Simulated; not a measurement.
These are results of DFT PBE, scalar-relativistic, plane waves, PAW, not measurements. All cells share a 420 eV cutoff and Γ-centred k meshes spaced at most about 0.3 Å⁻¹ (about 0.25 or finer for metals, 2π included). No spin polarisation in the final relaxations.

These are static total energies at zero pressure. All come from trial cells, and lower structures may exist.

Question: Order these relaxed structures of YAl2F by energy, lowest first, with the energy over the lowest of them.
1.

```cif
data_structure
_symmetry_space_group_name_H-M 'Ima2'
_symmetry_Int_Tables_number 46
_cell_length_a 4.4418
_cell_length_b 8.2227
_cell_length_c 7.8269
_cell_angle_alpha 90.000
_cell_angle_beta 90.000
_cell_angle_gamma 90.000
_cell_volume 285.86
loop_
_atom_site_label
_atom_site_type_symbol
_atom_site_symmetry_multiplicity
_atom_site_Wyckoff_symbol
_atom_site_fract_x
_atom_site_fract_y
_atom_site_fract_z
_atom_site_occupancy
Y1 Y 4 b 0.75000 0.29303 0.52119 1
Al1 Al 4 b 0.25000 0.08787 0.69088 1
Al2 Al 4 b 0.75000 0.91232 0.32896 1
F1 F 4 b 0.75000 0.56805 0.46007 1
```

2.

```cif
data_structure
_symmetry_space_group_name_H-M 'Cmmm'
_symmetry_Int_Tables_number 65
_cell_length_a 5.6666
_cell_length_b 8.7909
_cell_length_c 4.2704
_cell_angle_alpha 90.000
_cell_angle_beta 90.000
_cell_angle_gamma 90.000
_cell_volume 212.73
loop_
_atom_site_label
_atom_site_type_symbol
_atom_site_symmetry_multiplicity
_atom_site_Wyckoff_symbol
_atom_site_fract_x
_atom_site_fract_y
_atom_site_fract_z
_atom_site_occupancy
Y1 Y 2 c 0.50000 0.00000 0.50000 1
Al1 Al 4 j 0.50000 0.64966 0.50000 1
F1 F 2 b 0.50000 0.00000 0.00000 1
```

3.

```cif
data_structure
_symmetry_space_group_name_H-M 'Pmmm'
_symmetry_Int_Tables_number 47
_cell_length_a 3.1850
_cell_length_b 4.0466
_cell_length_c 5.7834
_cell_angle_alpha 90.000
_cell_angle_beta 90.000
_cell_angle_gamma 90.000
_cell_volume 74.54
loop_
_atom_site_label
_atom_site_type_symbol
_atom_site_symmetry_multiplicity
_atom_site_Wyckoff_symbol
_atom_site_fract_x
_atom_site_fract_y
_atom_site_fract_z
_atom_site_occupancy
Y1 Y 1 f 0.50000 0.50000 0.00000 1
Al1 Al 1 g 0.00000 0.50000 0.50000 1
Al2 Al 1 d 0.50000 0.00000 0.50000 1
F1 F 1 a 0.00000 0.00000 0.00000 1
```

4.

```cif
data_structure
_symmetry_space_group_name_H-M 'P4/mmm'
_symmetry_Int_Tables_number 123
_cell_length_a 3.6241
_cell_length_b 3.6241
_cell_length_c 5.7110
_cell_angle_alpha 90.000
_cell_angle_beta 90.000
_cell_angle_gamma 90.000
_cell_volume 75.01
loop_
_atom_site_label
_atom_site_type_symbol
_atom_site_symmetry_multiplicity
_atom_site_Wyckoff_symbol
_atom_site_fract_x
_atom_site_fract_y
_atom_site_fract_z
_atom_site_occupancy
Y1 Y 1 a 0.00000 0.00000 0.00000 1
Al1 Al 2 e 0.50000 0.00000 0.50000 1
F1 F 1 c 0.50000 0.50000 0.00000 1
```

Answer: 1 (0 meV/atom), 3 (256 meV/atom), 4 (298 meV/atom), 2 (438 meV/atom). Forms: 1 Ima2; 3 Pmmm; 4 P4/mmm; 2 Cmmm. Counting Al or Y atoms around F (for each partner element, those within 1.25 times its shortest distance or 1.15 times the sum of covalent radii, where it is the nearest in units of that sum or under 1.3; a plus sign parts groups by distance over the sum of covalent radii): cell 1 has F 3+1; cell 3 has F 4; cell 4 has F 4; cell 2 has F 2.

Cells relaxed within their symmetry can be saddle points. The Pmmm cell of YAl2F came from shaking the P4/mmm one. Some candidate types were left out of the draw beforehand, so a known form may be missing.

Timing: 4 of the runs behind this (PBE cell relaxation; inputs of 4 to 8 atoms) took 55 s to 9.2 min of wall time each, on one thread of Arm Neoverse V1. Launch command: `dft run input.yaml --threads 1 --pin off --max-ram 2560MiB --backend cpu --events-out ev --progress --plain --runs-dir out`. The hosts were shared with other jobs. The program was a development build.
